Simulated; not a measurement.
# Energy ranking of ZrO₅ structures

Level of theory: DFT PBE, scalar-relativistic, plane waves, PAW. All cells share a 420 eV cutoff and Γ-centred k meshes spaced at most about 0.3 Å⁻¹ (about 0.25 or finer for metals, 2π included). Spin is collinear in cells that carry moments; the others ran without spin or lost their moments.

Energies over the elements count from the elements' standard structures at the same level (O₂ as a molecule), with no fitted energy shifts.

These are static total energies at zero pressure. Only the structures computed here compete, so a lower one can exist. Weakly bound directions are ill-defined at this level, which has no dispersion term (P4/mmm, P6/mmm at 11.3 Å³/atom), and this can change margins and order among such cells. Another magnetic order may lie lower.

Invented guesses were relaxed alike, and ends that match in structure, energy and magnetic state were merged. ΔE counts from the first row. Coordination counts O atoms around Zr (those within 1.25 times the shortest such distance or 1.15 times the sum of covalent radii, 1.27 where that leaves under three; a plus sign parts nearer from farther groups). The ends were matched against large subsets of the Crystallography Open Database and the Materials Project, so a missing match doesn't prove that a structure is unreported.

```csv
#,reached from,type and space group,atoms,Å³/atom,coordination,ΔE (meV/atom),gap on mesh (eV),moments,in databases
1,random cell,P6/mmm (No. 191),6,10.4,Zr 2+12,0,0.00,none,no match
2,random cell,P6/mmm (No. 191),6,14.9,Zr 8,35,0.00,"parallel, 0.3 μB",no match
3,Mg5Ga type (P-62m),P-62m (No. 189),6,10.5,Zr 6+6,451,0.00,none,no match
4,Hf5Pb type (P4/mmm),P4/mmm (No. 123),6,14.7,Zr 8,700,0.00,none,no match
5,YCu5 type (P6/mmm),P6/mmm (No. 191),6,11.3,Zr 6,751,0.00,none,no match
6,DyCu5 type (F-43m),F-43m (No. 216),6,8.7,Zr 16,996,0.00,none,no match
```

The lowest: Space group P6/mmm (No. 191), hexagonal, a = 4.202 Å, c = 4.071 Å. Zr is surrounded by 2 O at 2.04 Å and 12 O at 2.52 Å; around O on a site of symmetry 3m lie 1 O at 1.38 Å, 3 O at 2.43 Å and 3 Zr at 2.52 Å; O on a site of symmetry 6/mmm is surrounded by 2 Zr at 2.04 Å. Its energy over the elements is −0.99 eV/atom. A negative formation energy is needed for stability but isn't enough: competing phases decide. An observed structure of this formula, if there is one, may be missing.

```cif
data_structure
_symmetry_space_group_name_H-M 'P6/mmm'
_symmetry_Int_Tables_number 191
_cell_length_a 4.2021
_cell_length_b 4.2021
_cell_length_c 4.0714
_cell_angle_alpha 90.000
_cell_angle_beta 90.000
_cell_angle_gamma 120.000
_cell_volume 62.26
loop_
_atom_site_label
_atom_site_type_symbol
_atom_site_symmetry_multiplicity
_atom_site_Wyckoff_symbol
_atom_site_fract_x
_atom_site_fract_y
_atom_site_fract_z
_atom_site_occupancy
Zr1 Zr 1 a 0.00000 0.00000 0.00000 1
O1 O 4 h 0.33333 0.66667 0.16941 1
O2 O 1 b 0.00000 0.00000 0.50000 1
```

The second: Space group P6/mmm (No. 191), hexagonal, a = 4.290 Å, c = 5.626 Å. Zr has 8 O at 2.14–2.18 Å; O on a site of symmetry mmm has 2 Zr at 2.14 Å and 4 O at 2.14 Å; O on a site of symmetry 6mm is surrounded by 1 O at 1.26 Å and 1 Zr at 2.18 Å. Counting O atoms around Zr, the first has Zr 2+12 and the second has Zr 8. The first and the second both hold O–O pairs. Cells relaxed within their symmetry can be saddle points. Some structure types and database cells were kept out of the candidates from the start, so a known form may be missing.
